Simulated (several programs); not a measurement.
# What each method gives for TlI (zincblende)

Zincblende TlI, relaxed with r2SCAN in the unnamed code, was computed with several methods. The symmetry is F-43m (No. 216, cubic); conventional cell a = 7.887 Å, 61.32 Å³ an atom. Tl has 4 I at 3.42 Å; I has 4 Tl at 3.42 Å. No spin polarisation. The prototype was imposed, so other structures may be more stable.

```
Tl I
1.0
     0.00000    3.94330    3.94330
     3.94330    0.00000    3.94330
     3.94330    3.94330    0.00000
Tl I
1 1
Direct
  0.00000 0.00000 0.00000
  0.25000 0.25000 0.25000
```

Gaps and times are for a single point on this cell; volume and bulk modulus come from each method's own relaxation or energy curve at fixed shape. Times are rough, from shared hosts (Arm Neoverse V1; NVIDIA H100 80GB HBM3), and each method has its own mesh and cell size. PM6 (MOPAC), PM7 (MOPAC), GFN1-xTB (tblite), GFN2-xTB (tblite) treat a cluster of cells at its zone centre, which samples few k points: where these miss a band edge, the gap comes out too large for that reason alone. Gaps from k meshes are read at a limited set of points (mesh, symmetry points, PBE's band edges), so each method's own least gap may be somewhat smaller. xTB and the PM methods were fitted mostly to molecules, and can miss a solid's gap by electronvolts. Minimal bases can be far off for gaps. Times of the plane-wave ladder aren't listed, since it ran on unlike processors and cards. GLLB-SC's gap includes the derivative discontinuity. G0W0 is at finite bands, cutoff and mesh. d marks a direct gap, i an indirect one (no mark: not told apart), a dash a value that wasn't computed or didn't pass its checks.

```json
{"method": "PM7 (MOPAC)", "kind": "semi-empirical", "gap (eV)": "7.80", "own volume (Å³/atom)": "–", "bulk modulus (GPa)": "–", "atoms computed": "cluster", "processor time": "–"}
{"method": "GFN1-xTB (tblite)", "kind": "tight binding", "gap (eV)": "2.95", "own volume (Å³/atom)": "–", "bulk modulus (GPa)": "–", "atoms computed": "cluster", "processor time": "–"}
{"method": "GFN2-xTB (tblite)", "kind": "tight binding", "gap (eV)": "6.51", "own volume (Å³/atom)": "–", "bulk modulus (GPa)": "–", "atoms computed": "cluster", "processor time": "–"}
{"method": "light PBE (260 eV and a coarse mesh)", "kind": "light plane-wave", "gap (eV)": "2.66 i", "own volume (Å³/atom)": "–", "bulk modulus (GPa)": "–", "atoms computed": "2", "processor time": "1.1 s"}
{"method": "PM6 (MOPAC)", "kind": "semi-empirical", "gap (eV)": "6.94", "own volume (Å³/atom)": "–", "bulk modulus (GPa)": "–", "atoms computed": "cluster", "processor time": "–"}
{"method": "PBE/single zeta (GPAW)", "kind": "small basis", "gap (eV)": "2.67 i", "own volume (Å³/atom)": "–", "bulk modulus (GPa)": "–", "atoms computed": "2", "processor time": "–"}
{"method": "PBE", "kind": "semilocal", "gap (eV)": "2.63 i", "own volume (Å³/atom)": "62.49", "bulk modulus (GPa)": "9", "atoms computed": "2", "processor time": "–"}
{"method": "PBE/SZV (CP2K)", "kind": "small basis", "gap (eV)": "2.71 i", "own volume (Å³/atom)": "65.12", "bulk modulus (GPa)": "12", "atoms computed": "2", "processor time": "–"}
{"method": "r2SCAN", "kind": "semilocal", "gap (eV)": "2.95 i", "own volume (Å³/atom)": "61.32", "bulk modulus (GPa)": "10", "atoms computed": "2", "processor time": "–"}
{"method": "PBE/DZVP (CP2K)", "kind": "small basis", "gap (eV)": "2.62 i", "own volume (Å³/atom)": "63.56", "bulk modulus (GPa)": "9", "atoms computed": "2", "processor time": "–"}
{"method": "GLLB-SC (GPAW)", "kind": "model potential", "gap (eV)": "4.81", "own volume (Å³/atom)": "–", "bulk modulus (GPa)": "–", "atoms computed": "2", "processor time": "–"}
{"method": "G0W0@r2SCAN (180 eV screening cutoff)", "kind": "many-body", "gap (eV)": "4.33", "own volume (Å³/atom)": "–", "bulk modulus (GPa)": "–", "atoms computed": "2", "processor time": "–"}
{"method": "G0W0@PBE (260 eV screening cutoff)", "kind": "many-body", "gap (eV)": "4.13", "own volume (Å³/atom)": "–", "bulk modulus (GPa)": "–", "atoms computed": "2", "processor time": "–"}
```

Against r2SCAN (2.95 eV) and with closed or daggered gaps left aside, the nearest gap at the points sampled is that of GFN1-xTB (tblite) (0.00 eV) and the farthest that of PM7 (MOPAC) (+4.85 eV). r2SCAN is only a yardstick of convenience: semilocal gaps usually lie below measured ones, which GLLB-SC and hybrids aim to mend.

Volumes against r2SCAN's: PBE +1.9 %, PBE/SZV (CP2K) +6.2 %, PBE/DZVP (CP2K) +3.7 %.

No spin-orbit coupling is included; it can move band edges with weight on the heavy atoms by tenths of an eV.
